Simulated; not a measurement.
ScCl: convergence with smearing width

The system is ScCl.

```
Sc Cl
1.0
     3.76161    0.00000    0.00000
    -1.88080    3.25765    0.00000
     0.00000    0.00000    4.83119
Sc Cl
1 1
Cartesian
  0.0000 0.0000 2.4156
  0.0000 0.0000 0.0000
```

The cell was built by a generator and needn't be a form met in nature.

```yaml
Program: an electronic-structure code
Task: convergence study
Functional: LDA
Potentials_or_basis: JTH PAW
Cutoff: "1350 eV (not typed: the program's choice for these potentials)"
k_mesh: 7 × 7 × 5
Occupations: gaussian, width 0.3 eV
Spin: no spin polarisation
```

These are the settings of the first run; the series varies smearing width, with any setting tied to it.

Hardware: 2 threads of Arm Neoverse V1, with other jobs on the host.

| smearing width | energy less the tightest run, at zero smearing (meV/atom) | pressure (GPa) | SCF cycles | CPU time (s) | peak memory (GiB) |
| --- | --- | --- | --- | --- | --- |
| 0.3 eV | -4.00 | -4.70 | 11 | 7.4 | 0.42 |
| 0.2 eV | -3.03 | -4.75 | 11 | 7.7 | 0.42 |
| 0.15 eV | -1.79 | -4.77 | 11 | 7.1 | 0.42 |
| 0.1 eV | -0.85 | -4.80 | 11 | 7.2 | 0.42 |
| 0.05 eV | -0.31 | -4.80 | 11 | 7.8 | 0.42 |
| 0.025 eV | -0.09 | -4.80 | 11 | 7 | 0.42 |
| 0.01 eV | -0.02 | -4.80 | 12 | 8 | 0.42 |
| 0.005 eV | 0.00 | -4.80 | 11 | 6.5 | 0.42 |

Against the tightest run, the energy stays within 1 meV/atom from 0.1 eV on; the pressure stays within 0.1 GPa from 0.2 eV on. Narrower smearing needs a denser k mesh, so at a fixed mesh the narrowest width isn't the most accurate. The tightest run that finished is the yardstick and may itself not be fully converged.
